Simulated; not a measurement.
## Two states of Li2MnSiO4

```
Li Mn Si O
1.0
     5.53230    0.00000    0.00000
     0.00516    5.09865    0.00000
     0.00000    0.00000   16.16390
Li Mn Si O
4 2 2 8
Cartesian
  4.5990 5.0513 4.2156
  0.9464 2.5695 4.2060
  4.6276 5.0546 0.9066
  0.9733 2.5196 0.9613
  1.8448 5.0424 2.5841
  3.6904 2.5192 5.8693
  1.7674 5.0246 5.7546
  3.7349 2.4555 2.5589
  3.8177 0.7808 2.5906
  1.7833 3.3295 5.7982
  2.1126 2.9720 2.6088
  3.4093 0.4072 5.7856
  1.0053 0.4863 4.4325
  4.4850 3.0957 3.9328
  0.9542 0.5117 0.6288
  4.6126 3.0258 1.1606
```

Method: PBE; PAW, plane waves to 420 eV, 3×4×1 (shifted by 0.5, 0, 0 steps) mesh, fermi-dirac occupations (width 0.0277 eV), atoms fixed.

State A: Mn5 up, Mn6 down, O15 down (collinear spin). State B: Mn5 up, Mn6 up, O15 down (collinear spin).

Question: Which state is lower, and how do they differ?

Answer: State A is lower by 2.5 meV an atom at zero smearing. So small a gap isn't resolved on this mesh where a state is a metal.

```
state  free energy (meV/atom)  largest moment in a small sphere (μB)  net moment (μB/cell)  gap on mesh (eV)  pressure (GPa)  largest force (eV/Å)
    A                     0.0                                   3.97                  0.00              0.25            -4.3                  3.09
    B                     2.5                                   3.99                 10.00              0.22            -4.3                  3.11
```

Origin: a slab in vacuum, so it need not be a known compound. Caveats: the exchange-correlation potential is rough where the density is thin; an odd or shifted mesh can miss the band edges, so this level's true gap may be smaller; atoms or cell far from equilibrium; stress is the mean over slab and vacuum; semilocal functionals often miss the gap of such magnets; the k mesh is coarse if the cell is a metal; the gap is not wide against the smearing.

Of two timed runs behind this (inputs of 16 atoms), the shorter took 42 s of wall time and the longer 45 s, on 2 threads (processor not recorded). Launch command: `dft run input.yaml --threads 2 --pin off --max-ram 5120MiB --backend cpu --events-out ev --progress --plain --runs-dir out`. The program was a development build.
